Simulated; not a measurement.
Computed with an electronic-structure code, DFT PBE, scalar-relativistic, plane waves, PAW. All cells share a 420 eV cutoff and Γ-centred k meshes spaced at most about 0.3 Å⁻¹ (about 0.25 or finer for metals, 2π included). No spin polarisation.

All energies are static (0 K, no zero-point motion).

Two forms of Si3B5 were relaxed alike.

1.

```
CELL_PARAMETERS angstrom
2.16279 -2.59154 0.00000
2.16279 2.59154 0.00000
-2.03355 0.00000 7.76179
ATOMIC_POSITIONS crystal
Si 0.49683 0.50317 0.50000
Si 0.61855 0.09622 0.71096
Si 0.90378 0.38145 0.28904
B 0.72283 0.81028 0.14513
B 0.18972 0.27717 0.85488
B 0.41113 0.82147 0.92727
B 0.97777 0.02223 0.00000
B 0.17853 0.58888 0.07273
```

2.

```
CELL_PARAMETERS angstrom
4.52607 0.00000 0.00000
0.00000 4.52607 0.00000
0.00000 0.00000 4.52607
ATOMIC_POSITIONS crystal
Si 0.50000 0.50000 0.00000
Si 0.50000 0.00000 0.50000
Si 0.00000 0.50000 0.50000
B 0.00000 0.00000 0.00000
B 0.21841 0.78159 0.78159
B 0.78159 0.21841 0.78159
B 0.78159 0.78159 0.21841
B 0.21841 0.21841 0.21841
```

Question: Which is lower in energy, and by how much?

Answer: Cell 1 is lower, by 210 meV/atom. Cell 1 has space group C2 (No. 5), 10.9 Å³/atom and no gap on its mesh; cell 2 has Si and B ordered on diamond sites, space group P-43m (No. 215), 11.6 Å³/atom and no gap. Counting B atoms around Si (those within 1.25 times the shortest such distance or 1.15 times the sum of covalent radii, 1.27 where that leaves under three; a plus sign parts nearer from farther groups; the shortest distance is added where it exceeds 1.18 times the sum of covalent radii; a slash parts the counts of unlike sites), cell 1 has Si 3+1/14 from 3.3 Å and cell 2 has Si 4. Cell 1 holds Si–Si nets (shortest 2.33 Å) and B–B nets (shortest 1.72 Å); cell 2 holds B–B units of three or more atoms (shortest 1.71 Å). The denser one is the lower, and pressure would at first widen the difference. Even the lower one lies +0.29 eV/atom against the reference forms of the elements (uncorrected), so neither is stable at this level. Origin: cell 1, invented, then shaken at random and relaxed again; cell 2, invented.

Cells relaxed within their symmetry can be saddle points.
